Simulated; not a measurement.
A relaxed cell of Al₃GaN₄ is given with its symmetry left out. The cell was found from a structure generator's guess, not taken from experiment.

Method: DFT PBE, scalar-relativistic, plane waves, PAW. Cutoff 420 eV, Γ-centred mesh, Gaussian smearing, no spin polarisation.

```xyz
8
Lattice="-2.2196 2.2196 4.4374 2.2196 -2.2196 4.4374 2.2196 2.2196 -4.4374" Properties=species:S:1:pos:R:3 pbc="T T T"
Al    0.0000    2.2196    2.2187
Al    2.2196    0.0000    2.2187
Al    0.0000    0.0000    4.4374
Ga    0.0000    0.0000    0.0000
N    -1.0791    1.0791    3.3015
N     1.0791   -1.0791    3.3015
N     1.0791    1.0791    5.5733
N     1.1406    1.1406    1.1359
```

Energies over the elements count from the elements' standard structures at the same level (N₂ as a molecule), with no fitted energy shifts.

(1) What space group does it have?

(2) What is its formation energy per atom?

(3) Is it a metal?

## Answers

(1) I-42m (No. 121), with Al and Ga ordered on zinc blende sites. Conventional cell: a = 4.439 Å, c = 8.875 Å. Around Al on a site of symmetry -4 lie 4 N at 1.91 Å; Al on a site of symmetry -42m has 4 N at 1.90 Å; Ga has 4 N at 1.97 Å; N is surrounded by 3 Al at 1.90–1.91 Å and 1 Ga at 1.97 Å.

(2) −1.120 eV/atom. It lies below the elements, which doesn't yet make it stable against other compounds or structures.

(3) No, the gap on the 8×8×8 mesh is 3.30 eV.

The last run used an 8×8×8 mesh for its 8-atom cell and Gaussian smearing of 0.02 eV. Kohn–Sham gaps at this level usually fall short of measured ones. Symmetry constrained the relaxation, so the result can be a saddle point.

Wall times with 8 atoms in the input, where recorded: PBE single point, 2.4 s; PBE cell relaxation, 6.3 s. They ran on 4 threads of Intel Xeon Platinum 8488C (Sapphire Rapids). Launch command: `dft run input.yaml --threads 4 --pin off --max-ram 8192MiB --backend cpu --events-out ev --progress --plain --runs-dir out`. The times give a sense of scale, and aren't a controlled comparison. The hosts were shared with other jobs. The program was a development build.
